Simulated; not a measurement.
These are results of DFT PBE, scalar-relativistic, plane waves, PAW, not measurements. The screen uses 420 eV, coarse Γ-centred meshes (up to 0.6 Å⁻¹ on the start cell), Gaussian smearing of 0.2 eV, tolerances of 0.08 eV/Å and 0.8 GPa and 16 steps at most, with the symmetry of each start kept. No spin polarisation. Energies are free energies per atom, good to about 0.1 eV/atom between metallic cells, end volumes are rough, and groups of ends are read at 0.1 Å.

Two trial cells of Ba₂Bi₃, not yet relaxed:

A.

```xyz
5
Lattice="4.6758 0.0000 0.0000 0.0000 4.7435 0.0000 0.0000 0.0000 8.1776" Properties=species:S:1:pos:R:3 pbc="T T T"
Ba    0.0000    2.3718    0.0282
Ba    2.3379    2.3718    4.0481
Bi    2.3379    0.0000    6.6582
Bi    2.3379    0.0000    1.2793
Bi    0.0000    0.0000    2.9349
```

B.

```xyz
5
Lattice="-3.0207 3.0207 5.6671 3.0207 -3.0207 5.6671 3.0207 3.0207 -5.6671" Properties=species:S:1:pos:R:3 pbc="T T T"
Ba    3.0207    0.0000    4.7937
Ba    0.0000    3.0207    4.7937
Bi    0.0000    3.0207    1.9718
Bi    3.0207    0.0000    1.9718
Bi    0.0000    0.0000    2.7032
```

Question: Compare their energies before and after the relaxation.

Answer: As given, A is lower by 1.10 eV/atom. Relaxed, A is lower by 0.61 eV/atom, so the order holds. A goes from Pmm2 at 36.3 Å³/atom to Pmmm at 40.6 Å³/atom and gains 0.21 eV/atom. B goes from I4mm at 41.4 Å³/atom to I4mm at 49.2 Å³/atom and gains 0.70 eV/atom. The closest pair in A goes from Bi–Bi at 2.80 Å to Bi–Bi at 3.12 Å. The closest pair in B goes from Ba–Bi at 2.82 Å to Bi–Bi at 3.21 Å. At the end: counting all near atoms (those within 1.25 times the shortest distance at each site; a plus sign parts nearer from farther groups; a slash parts the counts of unlike sites), A has Ba 8/8+10, Bi 5/8 and B has Ba 4+4, Bi 4/4+4.

Spin–orbit coupling, which can matter for Bi, is left out.

Time and hardware: of two of the runs behind this (PBE cell relaxation; inputs of 5 atoms), the shorter took 2 min of wall time and the longer 2.3 min, on one thread of Intel Xeon at 2.7 GHz. Launch command: `dft run input.yaml --threads 1 --pin off --max-ram 2560MiB --backend cpu --events-out ev --progress --plain --runs-dir out`. The hosts were shared, and the program was a development build.
